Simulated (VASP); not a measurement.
# PbS in VASP: work function with LDA

Aim: the work function of PbS with LDA.

All numbers are computed with VASP 6.6.1; they aren't measurements. Logs are shortened: lines on timing, memory, paths and dates and some standing lists are left out, and cuts for length are marked.

### 1 Starting point

The cell holds a slab with vacuum, 12 atoms: a = 4.136 Å, b = 4.136 Å, c = 28.623 Å, α = 90.00°, β = 90.00°, γ = 90.00°.

The cell was built by a generator and needn't be a form met in nature.

### 2 Work function, LDA

INCAR reads:

```
PREC     = Accurate       # precision mode
ENCUT    = 520            # plane-wave cutoff, eV
EDIFF    = 1E-6           # SCF threshold, eV
ISMEAR   = 0              # smearing method
SIGMA    = 0.03           # smearing width, eV
LREAL    = False          # projectors in reciprocal space
LASPH    = True           # aspherical terms in the spheres
NELM     = 60             # most SCF steps
ALGO     = Fast           # electronic algorithm
ISIF     = 2              # what is computed and relaxed
LWAVE    = False          # write WAVECAR
LCHARG   = True           # write CHGCAR
LDIPOL   = True         
IDIPOL   = 3            
DIPOL    = 0.5 0.5 0.500
LVHAR    = True         
LVACPOTAV= True         
KPAR     = 4
```

KPOINTS reads:

```
Automatic mesh
0
Gamma
  6 6 1
```

POSCAR reads:

```
PbS                                     
1.0
    4.1361503600      0.0000000000      0.0000000000
    0.0000000000      4.1361503600      0.0000000000
    0.0000000000      0.0000000000     28.6235000000
  Pb              S             
     6     6
Direct
     0.0000000000000000    0.0000000000000000    0.2468478477562530
     0.5000000000000000    0.5000000000000000    0.3442402513696033
     0.0000000000000000    0.0000000000000000    0.4498625889153837
     0.5000000000000000    0.5000000000000000    0.5501374110846166
     0.0000000000000000    1.0000000000000000    0.6557597486303969
     0.5000000000000000    0.5000000000000000    0.7531521522437469
     0.5000000000000000    0.5000000000000000    0.2483930849869287
     0.0000000000000000    0.0000000000000000    0.3422401834679158
     0.5000000000000000    0.5000000000000000    0.4518517873448833
     0.0000000000000000    0.0000000000000000    0.5481482126551168
     0.5000000000000000    0.5000000000000000    0.6577598165320840
     0.0000000000000000    0.0000000000000000    0.7516069150130713
```

Potentials or basis: VASP PAW LDA potentials, release 64 (Pb_d, S).

Started as:

```
$ cat potpaw_LDA.64/Pb_d/POTCAR potpaw_LDA.64/S/POTCAR > POTCAR
$ mpirun -np 4 vasp_std > vasp.out
```

OUTCAR:

```text
PREC = Accurate
   ENCUT = 520
   EDIFF = 1E-6
   ISMEAR = 0
   LREAL = False
   LASPH = True
   NELM = 60
   ISIF = 2

 ion  position               nearest neighbor table
   1  0.000  0.000  0.247-   8 2.73   7 2.93   7 2.93   7 2.93   7 2.93   2 4.04   2 4.04   2 4.04
                             2 4.04
   2  0.500  0.500  0.344-   7 2.74   8 2.93   8 2.93   8 2.93   8 2.93   9 3.08   1 4.04   1 4.04
                             1 4.04   1 4.04
   3  0.000  0.000  0.450-  10 2.81   9 2.93   9 2.93   9 2.93   9 2.93   8 3.08   4 4.10   4 4.10
                             4 4.10   4 4.10
   4  0.500  0.500  0.550-   9 2.81  10 2.93  10 2.93  10 2.93  10 2.93  11 3.08   3 4.10   3 4.10
                             3 4.10   3 4.10
   5  0.000  0.000  0.656-  12 2.74  11 2.93  11 2.93  11 2.93  11 2.93  10 3.08   6 4.04   6 4.04
                             6 4.04   6 4.04
   6  0.500  0.500  0.753-  11 2.73  12 2.93  12 2.93  12 2.93  12 2.93   5 4.04   5 4.04   5 4.04
                             5 4.04
   7  0.500  0.500  0.248-   2 2.74   1 2.93   1 2.93   1 2.93   1 2.93
   8  0.000  0.000  0.342-   1 2.73   2 2.93   2 2.93   2 2.93   2 2.93   3 3.08
   9  0.500  0.500  0.452-   4 2.81   3 2.93   3 2.93   3 2.93   3 2.93   2 3.08
  10  0.000  0.000  0.548-   3 2.81   4 2.93   4 2.93   4 2.93   4 2.93   5 3.08
  11  0.500  0.500  0.658-   6 2.73   5 2.93   5 2.93   5 2.93   5 2.93   4 3.08
  12  0.000  0.000  0.752-   5 2.74   6 2.93   6 2.93   6 2.93   6 2.93

  LATTYP: Found a simple tetragonal cell.
 ALAT       =     4.1361503600
 C/A-ratio  =     6.9203238540

  Lattice vectors:

 A1 = (   4.1361503600,   0.0000000000,   0.0000000000)
 A2 = (   0.0000000000,   4.1361503600,   0.0000000000)
 A3 = (   0.0000000000,   0.0000000000,  28.6235000000)

Analysis of symmetry for initial positions (statically):
=====================================================================
 Subroutine PRICEL returns:
 Original cell was already a primitive cell.

 Routine SETGRP: Setting up the symmetry group for a
 simple tetragonal supercell.

 Subroutine GETGRP returns: Found 16 space group operations
 (whereof  8 operations were pure point group operations)
 out of a pool of 16 trial point group operations.

The static configuration has the point symmetry C_4v.
 The point group associated with its full space group is D_4h.

Analysis of symmetry for dynamics (positions and initial velocities):
=====================================================================
 Subroutine PRICEL returns:
 Original cell was already a primitive cell.

 Routine SETGRP: Setting up the symmetry group for a
 simple tetragonal supercell.

 Subroutine GETGRP returns: Found 16 space group operations
 (whereof  8 operations were pure point group operations)
 out of a pool of 16 trial point group operations.

The dynamic configuration has the point symmetry C_4v.
 The point group associated with its full space group is D_4h.

 Subroutine INISYM returns: Found 16 space group operations
 (whereof  8 operations are pure point group operations),
 and found     1 'primitive' translations

----------------------------------------------------------------------------------------

                                     Primitive cell

  volume of cell :     489.6834

  direct lattice vectors                    reciprocal lattice vectors
     4.136150360  0.000000000  0.000000000     0.241770708  0.000000000  0.000000000
     0.000000000  4.136150360  0.000000000     0.000000000  0.241770708  0.000000000
     0.000000000  0.000000000 28.623500000     0.000000000  0.000000000  0.034936329

  length of vectors
     4.136150360  4.136150360 28.623500000     0.241770708  0.241770708  0.034936329

  position of ions in fractional coordinates (direct lattice)
     0.000000000  0.000000000  0.246847848
     0.500000000  0.500000000  0.344240251
     0.000000000  0.000000000  0.449862589
     0.500000000  0.500000000  0.550137411
     0.000000000  0.000000000  0.655759749
     0.500000000  0.500000000  0.753152152
     0.500000000  0.500000000  0.248393085
     0.000000000  0.000000000  0.342240183
     0.500000000  0.500000000  0.451851787
     0.000000000  0.000000000  0.548148213
     0.500000000  0.500000000  0.657759817
     0.000000000  0.000000000  0.751606915

  ion indices of the primitive-cell ions
   primitive index   ion index
                 1           1
                 2           2
                 3           3
                 4           4
                 5           5
                 6           6
                 7           7
                 8           8
                 9           9
                10          10
                11          11
                12          12

----------------------------------------------------------------------------------------

 KPOINTS: Automatic mesh

Automatic generation of k-mesh.
 Grid dimensions read from file:
 generate k-points for:    6    6    1

 Generating k-lattice:

  Cartesian coordinates                     Fractional coordinates (reciprocal lattice)
     0.040295118  0.000000000  0.000000000     0.166666667  0.000000000  0.000000000
     0.000000000  0.040295118  0.000000000     0.000000000  0.166666667  0.000000000
     0.000000000  0.000000000  0.034936329     0.000000000  0.000000000  1.000000000

  Length of vectors
     0.040295118  0.040295118  0.034936329

  Shift w.r.t. Gamma in fractional coordinates (k-lattice)
     0.000000000  0.000000000  0.000000000

 Subroutine IBZKPT returns following result:
 ===========================================

 Found     10 irreducible k-points:

 Following reciprocal coordinates:
            Coordinates               Weight
  0.000000  0.000000  0.000000      1.000000
  0.166667  0.000000  0.000000      4.000000
  0.333333  0.000000  0.000000      4.000000
  0.500000  0.000000  0.000000      2.000000
  0.166667  0.166667  0.000000      4.000000
  0.333333  0.166667  0.000000      8.000000
  0.500000  0.166667  0.000000      4.000000
  0.333333  0.333333  0.000000      4.000000
  0.500000  0.333333  0.000000      4.000000
  0.500000  0.500000  0.000000      1.000000
   k-points           NKPTS =     10   k-points in BZ     NKDIM =     10   number of bands    NBANDS=     72
   number of dos      NEDOS =    301   number of ions     NIONS =     12
   total plane-waves  NPLWV = 221184
   dimension x,y,z NGX =    32 NGY =   32 NGZ =  216
   dimension x,y,z NGXF=    64 NGYF=   64 NGZF=  432
   ions per type =               6   6
   NGX,Y,Z   is equivalent  to a cutoff of  12.86, 12.86, 12.55 a.u.
   NGXF,Y,Z  is equivalent  to a cutoff of  25.72, 25.72, 25.09 a.u.
 SYSTEM =  unknown system
   PREC   = accura    normal or accurate (medium, high low for compatibility)
   ISTART =      0    job   : 0-new  1-cont  2-samecut
   ICHARG =      2    charge: 1-file 2-atom 10-const
   ISPIN  =      1    spin polarized calculation?
   LNONCOLLINEAR =      F non collinear calculations
   LSORBIT =      F    spin-orbit coupling
   LASPH  =      T    aspherical Exc in radial PAW
   ENCUT  =  520.0 eV  38.22 Ry    6.18 a.u.   7.69  7.69 53.22*2*pi/ulx,y,z
   NELM   =     60;   NELMIN=  2; NELMDL= -5     # of ELM steps
   EDIFF  = 0.1E-05   stopping-criterion for ELM
   LREAL  =      F    real-space projection
   EDIFFG = 0.1E-04   stopping-criterion for IOM
   NSW    =      0    number of steps for IOM
   IBRION =     -1    ionic relax: 0-MD 1-quasi-New 2-CG
   NFREE  =      0    steps in history (QN), initial steepest desc. (CG)
   ISIF   =      2    stress and relaxation
   ISYM   =      2    0-nonsym 1-usesym 2-fastsym
   POTIM  = 0.5000    time-step for ionic-motion
   TEBEG  =    0.0;   TEEND  =   0.0 temperature during run
   PSTRESS=    0.0 pullay stress
   NELECT =     120.0000    total number of electrons
   NUPDOWN=      -1.0000    fix difference up-down
   EMIN   =  10.00;   EMAX   =-10.00  energy-range for DOS
   EFERMI =   0.00;   METHOD = LEGACY
   ISMEAR =     0;   SIGMA  =   0.03  broadening in eV -4-tet -1-fermi 0-gaus
   EFERMI_NEDOS =   21; number of points for ismear=-14 and -15
   IALGO  =     68    algorithm
   IMIX   =      4    mixing-type and parameters
     AMIX     =   0.40;   BMIX     =  1.00
     AMIX_MAG =   1.60;   BMIX_MAG =  1.00
  volume/ion in A,a.u.               =      40.81       275.38
  Fermi-wavevector in a.u.,A,eV,Ry     =   1.024464  1.935957 14.279680  1.049527
  Thomas-Fermi vector in A             =   2.158253
   LORBIT       =      0    0 simple, 1 ext, 2 COOP (PROOUT), +10 PAW based schemes
   GGA     = CA    functional components
   LHFCALC =     F    Hartree Fock is set to
   AEXX    =    0.0000 exact exchange contribution
   IVDW    =     0    specifies the selected vdW correction
   LEPSILON=     F    determine dielectric tensor
   LRPA    =     F    only Hartree local field effects (RPA)
 non-spin polarized calculation
 RMM-DIIS sequential band-by-band and
 Gauss-broadening in eV      SIGMA  =   0.03
  energy-cutoff  :      520.00
  volume of cell :      489.68
 maximum number of plane-waves:     13228
 NGX is ok and might be reduce to    32
   NGX = 15   NGY = 15   NGZ =107

 number of electron     119.9999982 magnetization

 dipolmoment           0.000000      0.000000      0.000000 electrons x Angstroem

 Free energy of the ion-electron system (eV)
  ---------------------------------------------------
  ext. energy  EPLUGINS =         0.00000000
  ---------------------------------------------------
  free energy    TOTEN  =       -59.32801157 eV

  energy without entropy =      -59.32801157  energy(sigma->0) =      -59.32801157

 E-fermi :   1.8650     XC(G=0):  -6.6770

 val. band max:        1.6827251563   @ k =   0.5000   0.0000   0.0000
 cond. band min:       2.6811387147   @ k =   0.5000   0.0000   0.0000
 fundamental gap:      0.9984135585
 Fermi energy:         1.8650059834

 k-point     1 :       0.0000    0.0000    0.0000
  band No.  band energies     occupation
      1     -14.9287      2.00000
      2     -14.8960      2.00000
      3     -14.8796      2.00000
      4     -14.7916      2.00000
      5     -14.7912      2.00000
      6     -14.7734      2.00000
[... 64 lines left out ...]
     71       6.9285      0.00000
     72       7.1453      0.00000

 k-point     2 :       0.1667    0.0000    0.0000
  band No.  band energies     occupation
      1     -14.9068      2.00000
      2     -14.8778      2.00000
      3     -14.8635      2.00000
      4     -14.7879      2.00000
      5     -14.7805      2.00000
      6     -14.7628      2.00000
[... 592 lines left out ...]
 k-point    10 :       0.5000    0.5000    0.0000
  band No.  band energies     occupation
      1     -14.9288      2.00000
      2     -14.9288      2.00000
      3     -14.8790      2.00000
      4     -14.8790      2.00000
      5     -14.8661      2.00000
      6     -14.8661      2.00000
[... 64 lines left out ...]
     71       6.9179      0.00000
     72       7.0915      0.00000

------------------------ aborting loop because EDIFF is reached ----------------------------------------

  FORCE on cell =-STRESS in cart. coord.  units (eV):
  Direction    XX          YY          ZZ          XY          YZ          ZX
  --------------------------------------------------------------------------------------
  -------------------------------------------------------------------------------------
  Total       -0.8028997     -0.8028997     -0.1609671      0.0000000      0.0000000      0.0000000
  in kB       -2.6269783     -2.6269783     -0.5266623      0.0000000      0.0000000      0.0000000
  external PRESSURE =      -1.9268730 kB  Pullay stress =       0.0000000 kB

 VOLUME and BASIS-vectors are now :
 -----------------------------------------------------------------------------
  energy-cutoff  :      520.00
  volume of cell :      489.68
      direct lattice vectors                 reciprocal lattice vectors
     4.136150360  0.000000000  0.000000000     0.241770708  0.000000000  0.000000000
     0.000000000  4.136150360  0.000000000     0.000000000  0.241770708  0.000000000
     0.000000000  0.000000000 28.623500000     0.000000000  0.000000000  0.034936329

 POSITION                                       TOTAL-FORCE (eV/Angst)
 -----------------------------------------------------------------------------------
      0.00000      0.00000      7.06565         0.000000      0.000000      0.003509
      2.06808      2.06808      9.85336        -0.000000     -0.000000      0.003203
      0.00000      0.00000     12.87664         0.000000      0.000000      0.000503
      2.06808      2.06808     15.74686         0.000000     -0.000000     -0.000503
      0.00000      0.00000     18.77014         0.000000      0.000000     -0.003203
      2.06808      2.06808     21.55785        -0.000000     -0.000000     -0.003509
      2.06808      2.06808      7.10988         0.000000      0.000000     -0.000616
      0.00000      0.00000      9.79611         0.000000      0.000000     -0.005339
      2.06808      2.06808     12.93358         0.000000      0.000000     -0.000112
      0.00000      0.00000     15.68992         0.000000     -0.000000      0.000112
      2.06808      2.06808     18.82739         0.000000     -0.000000      0.005339
      0.00000      0.00000     21.51362         0.000000     -0.000000      0.000616
 -----------------------------------------------------------------------------------
    total drift:                                0.000000     -0.000000      0.000000

  FREE ENERGIE OF THE ION-ELECTRON SYSTEM (eV)
  ---------------------------------------------------
  free  energy   TOTEN  =       -59.3280115731 eV

  energy  without entropy=      -59.3280115731  energy(sigma->0) =      -59.32801157

 vacuum level on the upper side and lower side of the slab         6.329         6.329
```

Wall time 3 min (4 MPI ranks of Intel Xeon Platinum 8559C (Emerald Rapids), shared host); peak memory 0.53 GiB.

Results:

| Property | Result |
| --- | --- |
| Free energy | -59.3280 eV |
| Largest force | 0.005 eV/Å |
| Band gap on the k mesh | 1.00 eV, direct |
| Ionisation potential of the upper face | 4.65 eV |

Forces in eV/Å, atoms in the order of the input:
```
Pb   0.000  0.000  0.004
Pb   0.000  0.000  0.003
Pb   0.000  0.000  0.001
Pb   0.000  0.000 -0.001
Pb   0.000  0.000 -0.003
Pb   0.000  0.000 -0.004
S    0.000  0.000 -0.001
S    0.000  0.000 -0.005
S    0.000  0.000  0.000
S    0.000  0.000  0.000
S    0.000  0.000  0.005
S    0.000  0.000  0.001
```

Caveat: spin-orbit coupling is left out, which as a rule narrows the gap of such compounds by several tenths of an eV.
